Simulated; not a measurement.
**ThS2 (fluorite): equation of state and elastic constants**

Aim: the bulk modulus of ThS2 (fluorite) from energies at several volumes around the relaxed one, then the elastic tensor. This structure was made by substitution into a known type, so it needn't be the compound's stable form.

Method: DFT r²SCAN, scalar-relativistic, plane waves, PAW.

## 1. The system as given

The structure is cubic, space group Fm-3m (No. 225). Conventional cell: a = 6.677 Å, b = 6.677 Å, c = 6.677 Å, α = 90.00°, β = 90.00°, γ = 90.00°. Around Th (site symmetry m-3m) lie 8 S at 2.89 Å. Around S (site symmetry -43m) lie 4 Th at 2.89 Å.

As a file:

```cif
data_structure
_symmetry_space_group_name_H-M 'P 1'
_symmetry_Int_Tables_number 1
_cell_length_a 4.7212
_cell_length_b 4.7212
_cell_length_c 4.7212
_cell_angle_alpha 60.000
_cell_angle_beta 60.000
_cell_angle_gamma 60.000
_cell_volume 74.41
loop_
_atom_site_label
_atom_site_type_symbol
_atom_site_fract_x
_atom_site_fract_y
_atom_site_fract_z
_atom_site_occupancy
Th1 Th 0.00000 0.00000 0.00000 1
S1 S 0.25000 0.25000 0.25000 1
S2 S 0.75000 0.75000 0.75000 1
```

An earlier run at r²SCAN left this cell at 24.805 Å³/atom and 0.12 GPa (6×6×6 mesh).

Volume factors to run: 0.980, 1.020, 0.960, 1.040, 1.070.

## 2. At 0.980 of the relaxed volume

input.yaml reads:

```yaml
crystal:
  lattice:
    - [0.0, 3.3160209675, 3.3160209675]
    - [3.3160209675, 0.0, 3.3160209675]
    - [3.3160209675, 3.3160209675, 0.0]
  atoms:
    - { symbol: Th, position: [0.0, 0.0, 0.0] }
    - { symbol: S, position: [0.25, 0.25, 0.25] }
    - { symbol: S, position: [0.75, 0.75, 0.75] }
basis:
  ecutwfc: 500
  ecutrho_ratio: 4
kpoints:
  mp_grid: { grid: [6, 6, 6] }
hamiltonian:
  xc: r2scan
scf:
  occupations: { method: gaussian, width: 0.05 }
output:
  forces: true
  stress: true
  eigenvalues: true
```

Log, cut to the lines that bear on the results:

```text
Warning: RAYON_NUM_THREADS=4 ignored (pool sized by the plan → 4); use --threads N
[...]
Pseudopotentials: kind: paw
Pseudopotential: Th, paw, valence charge 12, recommended cutoff 500 eV (meta_gga), Th.paw
Pseudopotential: S, paw, valence charge 6, recommended cutoff 500 eV (meta_gga), S.paw
Functional definition: r2SCAN
[...]
Crystal: 3 atoms, lattice volume = 72.926 Å³
Basis set: ecut = 500 eV, 1837 PW (Γ), exchange–correlation on 144×144×144 points (64 copies of the dense FFT grid, shifted against one another)
Bands: 16, of which v1, the nominal top of the filled ones, is band 12 counted from 1 (11 counted from 0)
Symmetry: 48 space group operations
Space group: Fm-3m (ITA 225), of the structure as read, at distance tolerance 4.2e-5 Å
k-points: 16 of 216
[...]
SCF iter   1: F=—  HF=-15063.048504 eV  |F-HF|=—  |Δ(HF+E_count)|=         —  Δρ=8.57e-3  dr2=9.50e-2  dr2_τ=2.37e-2  ethr=1.77e-3  ⟨swp⟩=5.8  Hψ=1262  notcnv=0
[...]
SCF iter   7: F=-15063.122018 eV  HF=-15063.122018 eV  |F-HF|=2.47e-10  |Δ(HF+E_count)|=   1.68e-8  Δρ=1.17e-6  dr2=8.66e-10  dr2_τ=7.04e-11  ethr=1.02e-10  ⟨swp⟩=3.0  Hψ=952  notcnv=0
[...]
SCF converged after 7 iterations
Free energy (F): -15063.122018 eV
[...]
E sigma→0 (E₀):  -15063.122018 eV
Fermi energy:    10.395872 eV
[...]
--- Forces (eV/Å), atoms counted from 1 ---
  atom   1  Th    -0.00000000     0.00000000    -0.00000000
  atom   2  S      0.00000000     0.00000000     0.00000000
  atom   3  S      0.00000000    -0.00000000     0.00000000
[...]
--- Stress (GPa, compression-positive) ---
        2.107071       0.000000       0.000000
        0.000000       2.107071       0.000000
       -0.000000       0.000000       2.107071
  P = ⅓ Tr σ = 2.1071 GPa (21.071 kbar)
--- Band table (eV; the first three rows and the last of 16) ---
  k-point 0: bands = ["-30.3628", "-7.8976", "-7.8976", "-7.8976", "-3.9634", "-1.8575", "5.0714", "5.0714", "5.0714", "8.6347", "8.6347", "8.6347", "11.8912", "11.8912", "13.1989", "13.1989"]
[...]
```

Wall time 6.8 s (4 threads of an x86-64 CPU, shared host); peak memory 0.58 GiB.

This gives: volume 24.309 Å³/atom, pressure 2.11 GPa, mesh gap 2.98 eV.

## 3. At 1.020 of the relaxed volume

Edit input.yaml of step 2 so:

```diff
@@ -2,5 +2,5 @@
   lattice:
-    - [0.0, 3.3160209675, 3.3160209675]
-    - [3.3160209675, 0.0, 3.3160209675]
-    - [3.3160209675, 3.3160209675, 0.0]
+    - [0.0, 3.360536628, 3.360536628]
+    - [3.360536628, 0.0, 3.360536628]
+    - [3.360536628, 3.360536628, 0.0]
   atoms:
```

Log:

```text
Warning: RAYON_NUM_THREADS=4 ignored (pool sized by the plan → 4); use --threads N
Engine: dft, x86_64-unknown-linux-gnu
[... 4 set-up lines as earlier in the session ...]
  parameter k0 = 0.174
  parameter k1 = 0.065
  parameter a1 = 4.9479
  exchange = r2scan_x(k0 = k0, k1 = k1, a1 = a1)
  correlation = r2scan_c
Crystal: 3 atoms, lattice volume = 75.902 Å³
Basis set: ecut = 500 eV, 1917 PW (Γ), exchange–correlation on 144×144×144 points (64 copies of the dense FFT grid, shifted against one another)
Bands: 16, of which v1, the nominal top of the filled ones, is band 12 counted from 1 (11 counted from 0)
[... 2 set-up lines as earlier in the session ...]
k-points: 16 of 216
Non-local potential: Th, projectors of the file, l = 0: 3, l = 1: 2, l = 2: 2, l = 3: 3
Non-local potential: S, projectors of the file, l = 0: 2, l = 1: 2, l = 2: 2
PAW form: soft (Blöchl's): semilocal exchange-correlation on the pseudo side does not see the compensation charge
PAW frozen core: Th, regenerated for the run's functional (the file was generated under x = pbe(κ = 0.804, μ = 0.2195149727645171), c = pbe(β = 0.06672455060314922))
PAW frozen core: S, regenerated for the run's functional (the file was generated under x = pbe(κ = 0.804, μ = 0.2195149727645171), c = pbe(β = 0.06672455060314922))
PAW one-centre angular grid: Th, 974 points (default); XC on 160 Gauss nodes
PAW one-centre angular grid: S, 302 points (default); XC on 160 Gauss nodes
Initial density: superposition of atomic densities (neutral atoms: chi_scale 0, normalization atom), corrected by the library's trained network
Initial wavefunctions: pseudopotential atomic-orbital guess
Functional: x = r2scan, c = r2scan; τ floored in thin density (d = 2e-4 eV/Å³)
SCF iter   1: F=—  HF=-15063.063535 eV  |F-HF|=—  |Δ(HF+E_count)|=         —  Δρ=8.67e-3  dr2=1.04e-1  dr2_τ=2.16e-2  ethr=1.77e-3  ⟨swp⟩=5.8  Hψ=1238  notcnv=0
preconditioner: auto → none  [insulator: Δε(μ)=3.019 eV  Ē_g=11.537 eV  σ=0.050 eV  W_gap=1.00  n_scr=14 (ndim 8)  ℏωp=20.0 eV  f_vac=0.037  D(μ)=0.00/eV (n_scr^D=0)  ε∞_Penn≈4.0]
SCF iter   2: F=—  HF=-15063.126103 eV  |F-HF|=—  |Δ(HF+E_count)|=   6.26e-2  Δρ=4.87e-3  dr2=2.53e-2  dr2_τ=4.03e-3  ethr=4.34e-4  ⟨swp⟩=3.0  Hψ=699  notcnv=0
SCF iter   3: F=—  HF=-15063.122471 eV  |F-HF|=—  |Δ(HF+E_count)|=   3.63e-3  Δρ=2.18e-3  dr2=1.73e-3  dr2_τ=1.32e-4  ethr=1.05e-4  ⟨swp⟩=3.5  Hψ=505  notcnv=0
SCF iter   4: F=—  HF=-15063.124830 eV  |F-HF|=—  |Δ(HF+E_count)|=   2.36e-3  Δρ=4.92e-4  dr2=1.33e-4  dr2_τ=1.27e-5  ethr=7.19e-6  ⟨swp⟩=2.0  Hψ=449  notcnv=0
SCF iter   5: F=—  HF=-15063.124885 eV  |F-HF|=—  |Δ(HF+E_count)|=   5.53e-5  Δρ=4.55e-5  dr2=8.31e-7  dr2_τ=5.15e-8  ethr=5.54e-7  ⟨swp⟩=2.1  Hψ=370  notcnv=0
SCF iter   6: F=—  HF=-15063.124887 eV  |F-HF|=—  |Δ(HF+E_count)|=   1.67e-6  Δρ=7.55e-6  dr2=1.13e-8  dr2_τ=2.49e-9  ethr=4.17e-10  ⟨swp⟩=8.7  Hψ=1584  notcnv=0
SCF iter   7: F=-15063.124887 eV  HF=-15063.124887 eV  |F-HF|=8.19e-11  |Δ(HF+E_count)|=   1.73e-8  Δρ=3.95e-7  dr2=4.51e-11  dr2_τ=3.54e-11  ethr=4.70e-11  ⟨swp⟩=2.0  Hψ=949  notcnv=0
SCF 1 converged in 7 iterations: F = -15063.124887 eV  dr2 = 4.51e-11
SCF converged after 7 iterations
Free energy (F): -15063.124887 eV
Harris-Foulkes:  -15063.124887 eV  (|F-HF|=8.19e-11)
Internal energy: -15063.124887 eV  (E = F + TS)
E sigma→0 (E₀):  -15063.124887 eV
Fermi energy:    9.845831 eV
--- Per-component energies (eV) ---
  E_band       = -48.085312
  E_kinetic    = 439.918179
  E_local      = -662.553361  (includes V_loc(G=0)·N_el)
  E_nonlocal   = 213.079129
  E_hartree    = 190.989490
  E_xc         = -557.718534
  E_vxc        = -385.654895  (∫ρ·V_xc dr)
  E_paw        = -13294.436996  (= ΣΔE_a)
  E_vpaw       = -53.266393  (= ΣTr[D̂ρ^β])
  E_aug_tail   = 0.000002  (compensation charges beyond the density's cutoff)
  E_vtau       = 18.413074  (kinetic-family band-sum trace: ∫τ·v_τ [+ j·A + Jᵃ·Aᵃ] dr)
  E_ewald      = -1392.331061
  E_core_change = -0.071734  (= ΣΔE_core)
  E_smearing   = -0.000000  (= −TS)
  E_closure    = -0.000000  (closes the sum)
  Σ components = -15063.124887   (vs F -15063.124887, Δ=0.00e0)
--- Forces (eV/Å), atoms counted from 1 ---
  atom   1  Th    -0.00000000     0.00000000     0.00000000
  atom   2  S     -0.00000000     0.00000000     0.00000000
  atom   3  S     -0.00000000     0.00000000    -0.00000000
  max |Σ_I F_I| component: 1.16e-17 eV/Å
--- Stress (GPa, compression-positive) ---
       -1.675339       0.000000       0.000000
        0.000000      -1.675339       0.000000
        0.000000      -0.000000      -1.675339
  P = ⅓ Tr σ = -1.6753 GPa (-16.753 kbar)
--- Band table (eV; the first three rows and the last of 16) ---
  k-point 0: bands = ["-31.0876", "-8.5687", "-8.5687", "-8.5687", "-4.3247", "-2.3519", "4.7272", "4.7272", "4.7272", "8.1225", "8.1225", "8.1225", "11.3818", "11.3818", "12.4707", "12.4707"]
  k-point 1: bands = ["-31.0856", "-8.7284", "-8.5817", "-8.5817", "-3.9998", "-2.5230", "4.9116", "4.9116", "5.2564", "7.7053", "7.8416", "7.8416", "11.6685", "11.6685", "12.4750", "12.4900"]
  k-point 2: bands = ["-31.0815", "-9.0002", "-8.6074", "-8.6074", "-3.5586", "-2.5909", "5.3123", "5.3123", "6.2655", "6.9221", "7.4287", "7.4287", "11.7929", "12.0078", "12.0078", "12.3994"]
  k-point 15: bands = ["-31.0767", "-9.0730", "-8.8276", "-8.6934", "-2.9804", "-2.5818", "4.4803", "5.6672", "6.5431", "7.2391", "7.7794", "8.2394", "11.5450", "11.9731", "12.0474", "12.2697"]
```

It took 8.6 s on 4 threads of an x86-64 CPU, shared host; peak memory 0.58 GiB.

This gives: volume 25.301 Å³/atom, pressure -1.68 GPa, mesh gap 2.98 eV.

## 4. At 0.960 of the relaxed volume

Edit input.yaml of step 3 so:

```diff
@@ -2,5 +2,5 @@
   lattice:
-    - [0.0, 3.360536628, 3.360536628]
-    - [3.360536628, 0.0, 3.360536628]
-    - [3.360536628, 3.360536628, 0.0]
+    - [0.0, 3.2933077823, 3.2933077823]
+    - [3.2933077823, 0.0, 3.2933077823]
+    - [3.2933077823, 3.2933077823, 0.0]
   atoms:
```

Log:

```text
Warning: RAYON_NUM_THREADS=4 ignored (pool sized by the plan → 4); use --threads N
[... 10 set-up lines as earlier in the session ...]
Crystal: 3 atoms, lattice volume = 71.438 Å³
Basis set: ecut = 500 eV, 1837 PW (Γ), exchange–correlation on 144×144×144 points (64 copies of the dense FFT grid, shifted against one another)
Bands: 16, of which v1, the nominal top of the filled ones, is band 12 counted from 1 (11 counted from 0)
[... 1 set-up line as earlier in the session ...]
Space group: Fm-3m (ITA 225), of the structure as read, at distance tolerance 4.1e-5 Å
k-points: 16 of 216
[... 10 set-up lines as earlier in the session ...]
SCF iter   1: F=—  HF=-15063.013619 eV  |F-HF|=—  |Δ(HF+E_count)|=         —  Δρ=8.55e-3  dr2=9.09e-2  dr2_τ=2.49e-2  ethr=1.77e-3  ⟨swp⟩=5.9  Hψ=1272  notcnv=0
preconditioner: auto → none  [insulator: Δε(μ)=2.964 eV  Ē_g=11.711 eV  σ=0.050 eV  W_gap=1.00  n_scr=14 (ndim 8)  ℏωp=20.6 eV  f_vac=0.031  D(μ)=0.00/eV (n_scr^D=0)  ε∞_Penn≈4.1]
SCF iter   2: F=—  HF=-15063.092379 eV  |F-HF|=—  |Δ(HF+E_count)|=   7.88e-2  Δρ=4.52e-3  dr2=1.74e-2  dr2_τ=3.23e-3  ethr=3.79e-4  ⟨swp⟩=3.0  Hψ=700  notcnv=0
SCF iter   3: F=—  HF=-15063.090486 eV  |F-HF|=—  |Δ(HF+E_count)|=   1.89e-3  Δρ=2.19e-3  dr2=1.53e-3  dr2_τ=1.21e-4  ethr=7.25e-5  ⟨swp⟩=2.7  Hψ=476  notcnv=0
SCF iter   4: F=—  HF=-15063.092393 eV  |F-HF|=—  |Δ(HF+E_count)|=   1.91e-3  Δρ=4.89e-4  dr2=1.19e-4  dr2_τ=1.28e-5  ethr=6.37e-6  ⟨swp⟩=2.0  Hψ=431  notcnv=0
SCF iter   5: F=—  HF=-15063.092438 eV  |F-HF|=—  |Δ(HF+E_count)|=   4.48e-5  Δρ=4.86e-5  dr2=1.46e-6  dr2_τ=5.96e-8  ethr=4.95e-7  ⟨swp⟩=2.1  Hψ=366  notcnv=0
SCF iter   6: F=—  HF=-15063.092437 eV  |F-HF|=—  |Δ(HF+E_count)|=   1.13e-6  Δρ=9.42e-6  dr2=3.33e-8  dr2_τ=3.04e-9  ethr=4.17e-10  ⟨swp⟩=9.0  Hψ=1580  notcnv=0
SCF iter   7: F=-15063.092437 eV  HF=-15063.092437 eV  |F-HF|=4.24e-10  |Δ(HF+E_count)|=   1.94e-8  Δρ=1.47e-6  dr2=1.67e-9  dr2_τ=7.32e-11  ethr=1.39e-10  ⟨swp⟩=3.0  Hψ=953  notcnv=0
SCF 1 converged in 7 iterations: F = -15063.092437 eV  dr2 = 1.67e-9
SCF converged after 7 iterations
Free energy (F): -15063.092437 eV
Harris-Foulkes:  -15063.092437 eV  (|F-HF|=4.24e-10)
Internal energy: -15063.092437 eV  (E = F + TS)
E sigma→0 (E₀):  -15063.092437 eV
Fermi energy:    10.676688 eV
--- Per-component energies (eV) ---
  E_band       = -28.753772
  E_kinetic    = 444.494404
  E_local      = -628.811991  (includes V_loc(G=0)·N_el)
  E_nonlocal   = 213.731504
  E_hartree    = 182.414111
  E_xc         = -559.379257
  E_vxc        = -387.974721  (∫ρ·V_xc dr)
  E_paw        = -13294.715681  (= ΣΔE_a)
  E_vpaw       = -53.487500  (= ΣTr[D̂ρ^β])
  E_aug_tail   = 0.000002  (compensation charges beyond the density's cutoff)
  E_vtau       = 18.466391  (kinetic-family band-sum trace: ∫τ·v_τ [+ j·A + Jᵃ·Aᵃ] dr)
  E_ewald      = -1420.753795
  E_core_change = -0.071734  (= ΣΔE_core)
  E_smearing   = -0.000000  (= −TS)
  E_closure    = 0.000000  (closes the sum)
  Σ components = -15063.092437   (vs F -15063.092437, Δ=0.00e0)
--- Forces (eV/Å), atoms counted from 1 ---
  atom   1  Th    -0.00000000     0.00000000    -0.00000000
  atom   2  S      0.00000000     0.00000000     0.00000000
  atom   3  S      0.00000000     0.00000000     0.00000000
  max |Σ_I F_I| component: 1.62e-17 eV/Å
--- Stress (GPa, compression-positive) ---
        4.293252       0.000000      -0.000000
        0.000000       4.293252       0.000000
        0.000000      -0.000000       4.293252
  P = ⅓ Tr σ = 4.2933 GPa (42.933 kbar)
--- Band table (eV; the first three rows and the last of 16) ---
  k-point 0: bands = ["-29.9826", "-7.5467", "-7.5467", "-7.5467", "-3.7714", "-1.5959", "5.2535", "5.2535", "5.2535", "8.9052", "8.9052", "8.9052", "12.1575", "12.1575", "13.5818", "13.5818"]
  k-point 1: bands = ["-29.9796", "-7.7708", "-7.5640", "-7.5640", "-3.3726", "-1.7895", "5.4530", "5.4530", "5.8475", "8.4941", "8.5987", "8.5987", "12.5255", "12.5255", "13.5827", "13.5827"]
  k-point 2: bands = ["-29.9736", "-8.1310", "-7.5982", "-7.5982", "-2.9113", "-1.7777", "5.8778", "5.8778", "6.9546", "7.7118", "8.1809", "8.1809", "12.7392", "12.9840", "12.9840", "13.3970"]
  k-point 15: bands = ["-29.9665", "-8.2241", "-7.8984", "-7.7135", "-2.2542", "-1.7015", "5.0471", "6.3486", "7.2896", "7.9824", "8.5440", "9.0240", "12.4615", "12.9722", "13.0797", "13.2987"]
```

Run time: 7.4 s. Hardware: 4 threads of an x86-64 CPU, shared host; peak memory 0.57 GiB.

Result: volume 23.813 Å³/atom, pressure 4.29 GPa, gap on the mesh 2.96 eV.

[end of part 1 of 2]
